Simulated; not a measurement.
Computed with an electronic-structure code, DFT PBE, scalar-relativistic, plane waves, PAW. The screen uses 420 eV, coarse Γ-centred meshes (up to 0.6 Å⁻¹ on the start cell), Gaussian smearing of 0.2 eV, tolerances of 0.08 eV/Å and 0.8 GPa and 16 steps at most, with the symmetry of each start kept. No spin polarisation. Energies are free energies per atom, good to about 0.1 eV/atom between metallic cells, end volumes are rough, and groups of ends are read at 0.1 Å.

Two unrelaxed guesses for SiB5C:

Cell 1.

```
CELL_PARAMETERS angstrom
0.00000 3.68644 3.37004
3.26833 0.00000 3.37004
3.26833 3.68644 0.00000
ATOMIC_POSITIONS crystal
Si 0.90108 0.90108 0.09892
B 0.24086 0.29867 0.38617
B 0.29867 0.24086 0.07430
B 0.61383 0.92570 0.75914
B 0.92570 0.61383 0.70133
B 0.35903 0.35903 0.64097
C 0.11261 0.11261 0.88739
```

Cell 2.

```
CELL_PARAMETERS angstrom
4.38300 -3.02500 0.00000
4.38300 3.02500 0.00000
-2.29247 0.00000 4.80627
ATOMIC_POSITIONS crystal
Si 0.40300 0.40300 0.59700
Si 0.59700 0.59700 0.40300
B 0.01400 0.30800 0.98600
B 0.30800 0.01400 0.98600
B 0.18600 0.18600 0.29200
B 0.18600 0.70800 0.81400
B 0.70800 0.18600 0.81400
B 0.69200 0.98600 0.01400
B 0.98600 0.69200 0.01400
B 0.81400 0.81400 0.70800
B 0.29200 0.81400 0.18600
B 0.81400 0.29200 0.18600
C 0.01400 0.01400 0.69100
C 0.98600 0.98600 0.30900
```

Q: Does the order of the two change on relaxation?

A: As given, cell 2 is lower by 1.46 eV/atom. Relaxed, cell 2 is lower by 0.24 eV/atom, so the order holds. Cell 1 goes from Fmm2 at 11.6 Å³/atom to I4mm at 8.2 Å³/atom and gains 1.32 eV/atom. Cell 2 goes from C2/m at 9.1 Å³/atom to C2/m at 8.9 Å³/atom and gains 0.10 eV/atom. The closest pair in cell 1 goes from Si–C at 1.43 Å to B–C at 1.68 Å. The closest pair in cell 2 goes from B–B at 1.78 Å to C–C at 1.63 Å. At the end: counting B or Si atoms around C (for each partner element, those within 1.25 times its shortest distance or 1.15 times the sum of covalent radii, where it is the nearest in units of that sum or under 1.3), cell 1 and cell 2 both have C 5. Cell 1 holds B–B nets (shortest 1.74 Å); cell 2 holds Si–Si pairs (shortest 2.28 Å), B–B nets (shortest 1.75 Å) and C–C pairs (shortest 1.63 Å). The lowest end among all the guesses of this search lies 0.15 eV/atom under the better of the two.

Run times: of two of the runs behind this (PBE cell relaxation; inputs of 7 to 14 atoms), the shorter took 94 s of wall time and the longer 1.8 min, on one thread of Intel Xeon at 2.5 GHz (Skylake/Cascade Lake). Launch command: `dft run input.yaml --threads 1 --pin off --max-ram 2560MiB --backend cpu --events-out ev --progress --plain --runs-dir out`. The hosts were shared, and the program was a development build.
